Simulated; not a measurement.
These are results of DFT PBE, scalar-relativistic, plane waves, PAW, not measurements. The screen uses 420 eV, coarse Γ-centred meshes (up to 0.6 Å⁻¹ on the start cell), Gaussian smearing of 0.2 eV, tolerances of 0.08 eV/Å and 0.8 GPa and 16 steps at most, with the symmetry of each start kept. No spin polarisation. Energies are free energies per atom, good to about 0.1 eV/atom between metallic cells, end volumes are rough, and groups of ends are read at 0.1 Å.

Two unrelaxed guesses for Sn5As3:

A.

```cif
data_structure
_symmetry_space_group_name_H-M 'P6/mmm'
_symmetry_Int_Tables_number 191
_cell_length_a 4.9001
_cell_length_b 4.9001
_cell_length_c 10.0940
_cell_angle_alpha 90.000
_cell_angle_beta 90.000
_cell_angle_gamma 120.000
_cell_volume 209.90
loop_
_atom_site_label
_atom_site_type_symbol
_atom_site_symmetry_multiplicity
_atom_site_Wyckoff_symbol
_atom_site_fract_x
_atom_site_fract_y
_atom_site_fract_z
_atom_site_occupancy
Sn1 Sn 3 f 0.50000 0.00000 0.00000 1
Sn2 Sn 2 e 0.00000 0.00000 0.18732 1
As1 As 3 g 0.50000 0.00000 0.50000 1
```

B.

```cif
data_structure
_symmetry_space_group_name_H-M 'P-6m2'
_symmetry_Int_Tables_number 187
_cell_length_a 7.1769
_cell_length_b 7.1769
_cell_length_c 5.3259
_cell_angle_alpha 90.000
_cell_angle_beta 90.000
_cell_angle_gamma 120.000
_cell_volume 237.58
loop_
_atom_site_label
_atom_site_type_symbol
_atom_site_symmetry_multiplicity
_atom_site_Wyckoff_symbol
_atom_site_fract_x
_atom_site_fract_y
_atom_site_fract_z
_atom_site_occupancy
Sn1 Sn 2 g 0.00000 0.00000 0.26760 1
Sn2 Sn 3 j 0.79917 0.20083 0.00000 1
As1 As 3 j 0.23710 0.76290 0.00000 1
```

Question: Compare their energies before and after the relaxation.

Answer: As given, B is lower by 0.39 eV/atom. Relaxed, A is lower by 0.15 eV/atom, so the order turns round. A goes from P6/mmm at 26.2 Å³/atom to P6/mmm at 25.2 Å³/atom and gains 1.29 eV/atom. B goes from P-6m2 at 29.7 Å³/atom to P-6m2 at 41.6 Å³/atom and gains 0.75 eV/atom. The closest pair in A goes from As–As and Sn–Sn at 2.45 Å to Sn–Sn at 2.97 Å. The closest pair in B goes from As–As at 2.07 Å to As–As at 2.55 Å. At the end: counting As atoms around Sn (those within 1.25 times the shortest such distance or 1.15 times the sum of covalent radii; the shortest distance is added where it is long for a bond; a slash parts the counts of unlike sites), A has Sn 2 from 3.3 Å/6 from 3.3 Å and B has Sn 2/3 from 3.5 Å. B holds As–As units of three or more atoms (shortest 2.55 Å); in A the shortest As–As distance is 2.98 Å. The lowest end among all the guesses of this search lies 0.18 eV/atom under the better of the two.

Time and hardware: of two of the runs behind this (PBE cell relaxation; inputs of 8 atoms), the shorter took 55 s of wall time and the longer 87 s, on one thread of Intel Xeon 6975P-C (Granite Rapids). Launch command: `dft run input.yaml --threads 1 --pin off --max-ram 2560MiB --backend cpu --events-out ev --progress --plain --runs-dir out`. The hosts were shared, and the program was a development build.
